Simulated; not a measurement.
HfOTe (Janus 1T monolayer), relaxed with r2SCAN. In-plane lattice: a = 3.546 Å, b = 3.546 Å, γ = 120.0°; thickness between the outer nuclei 2.70 Å. Around Hf lie 3 O at 2.17 Å and 3 Te at 2.84 Å; around O lie 3 Hf at 2.17 Å; around Te lie 3 Hf at 2.84 Å.

```xyz
3
Lattice="3.5464 0.0000 0.0000 -1.7732 3.0712 0.0000 0.0000 0.0000 30.3140" Properties=species:S:1:pos:R:3 pbc="T T F"
Hf    0.0000    0.0000    9.4143
O     0.0000    2.0475   10.1434
Te    1.7732    1.0237    7.4423
```
Periodic in the plane only; c spans the vacuum.

The questions ask for values computed with an electronic-structure code on this geometry. The calculation is non-magnetic, and the structure need not be a phase that has been made.

Given (12×12×1 mesh): With LDA the bands overlap by 0.06 eV (counted from 1, band 24 peaks at Γ and band 25 bottoms out at Γ–M (0.70 of the way from Γ)): no gap.

Problem. What does PBE give for the gap (12×12×1 mesh)?

Solution. With PBE the valence top at Γ and the conduction bottom at Γ–M (0.70 of the way from Γ) reach the same energy, so the least gap is zero; the least direct gap is 0.41 eV.

Problem. What does PBE+SOC give for the gap (12×12×1 mesh)?

Solution. PBE+SOC gives no gap: the lowest nominally empty band dips 0.34 eV below the top of the last filled one (its bottom at Γ–M (0.70 of the way from Γ), the top at Γ), so the cell is a metal or semimetal at this level. Spin-orbit coupling itself accounts for -0.33 eV.

Problem. How does the gap change from LDA to r2SCAN (12×12×1)?

Solution. The r2SCAN gap is indirect, 0.19 eV (Γ to Γ–M (0.70 of the way from Γ)), below the direct gap of 0.65 eV at Γ.

Only the levels marked +SOC include spin-orbit coupling.

Where an edge lies off the special points, it is a point of the mesh or the k point where a search put PBE's edge or least direct gap, reused for the other functionals, whose own edges may lie a little apart.

Time and hardware: 6 timed runs behind this (inputs of 3 atoms) needed 8 to 34 s of wall time each (median 18 s), on 2 threads of AMD EPYC 7R13 (Zen 3), plus one NVIDIA H100 GPU for 3 of the runs. Among them: LDA single point, 8 s on 2 threads; PBE band structure, 11 s on 2 threads; r2SCAN single point, 18 s on 2 threads; PBE relaxation, 19 s on one NVIDIA H100 GPU, with 2 threads; r2SCAN relaxation, 22 s on one NVIDIA H100 GPU, with 2 threads. This isn't a like-for-like benchmark. The hosts were shared with other jobs. The program was a development build.
